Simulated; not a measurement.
This ZnSe structure is the end of a relaxation. The cell was found from a structure generator's guess, not taken from experiment.

Level of theory: DFT PBE, scalar-relativistic, plane waves, PAW. Cutoff 420 eV, Γ-centred mesh, Gaussian smearing, no spin polarisation.

```cif
data_structure
_symmetry_space_group_name_H-M 'P 1'
_symmetry_Int_Tables_number 1
_cell_length_a 6.3951
_cell_length_b 6.3951
_cell_length_c 3.9013
_cell_angle_alpha 90.000
_cell_angle_beta 90.000
_cell_angle_gamma 120.000
_cell_volume 138.17
loop_
_atom_site_label
_atom_site_type_symbol
_atom_site_fract_x
_atom_site_fract_y
_atom_site_fract_z
_atom_site_occupancy
Zn1 Zn 0.61345 0.61345 0.00000 1
Zn2 Zn 0.38655 0.00000 0.33333 1
Zn3 Zn 0.00000 0.38655 0.66667 1
Se1 Se 0.00000 0.63234 0.16667 1
Se2 Se 0.36766 0.36766 0.50000 1
Se3 Se 0.63234 0.00000 0.83333 1
```

The zero of energy is the elements' standard structures at the same level; no fitted shifts are applied.

(1) What space group does it have?

(2) What is its formation energy per atom?

(3) Is it a metal?

(4) From what recipe could a structure generator have reached it?

Answers

(1) P3_121 (No. 152). Conventional cell: a = 6.395 Å, c = 3.901 Å. Zn is surrounded by 4 Se at 2.50–2.51 Å; Se is surrounded by 4 Zn at 2.50–2.51 Å.

(2) −0.605 eV/atom. It lies below the elements, which doesn't yet make it stable against other compounds or structures.

(3) No, the gap on the 6×6×8 mesh is 1.00 eV.

(4) One such recipe: 4-connected net, two elements alternating (P3_121, No. 152). Other recipes can lead to the same cell.

The last run used a 6×6×8 mesh (in the run's order of axes) for its 6-atom cell and Gaussian smearing of 0.02 eV. Kohn–Sham gaps at this level usually fall short of measured ones. The reference form of Se is held partly by dispersion forces, which this level lacks. A later test with randomly moved atoms came back to the same energy, though modes that don't fit the test's cell weren't probed.

Wall-clock times with 6 atoms in the input, where recorded: PBE single point, 9.3 s; PBE cell relaxation (2 runs), 70 s to 2.1 min each. They ran on one thread of Arm Neoverse V1. Launch command: `dft run input.yaml --threads 1 --pin off --max-ram 2560MiB --backend cpu --events-out ev --progress --plain --runs-dir out`. This isn't a like-for-like benchmark. The hosts were shared with other jobs. The program was a development build.
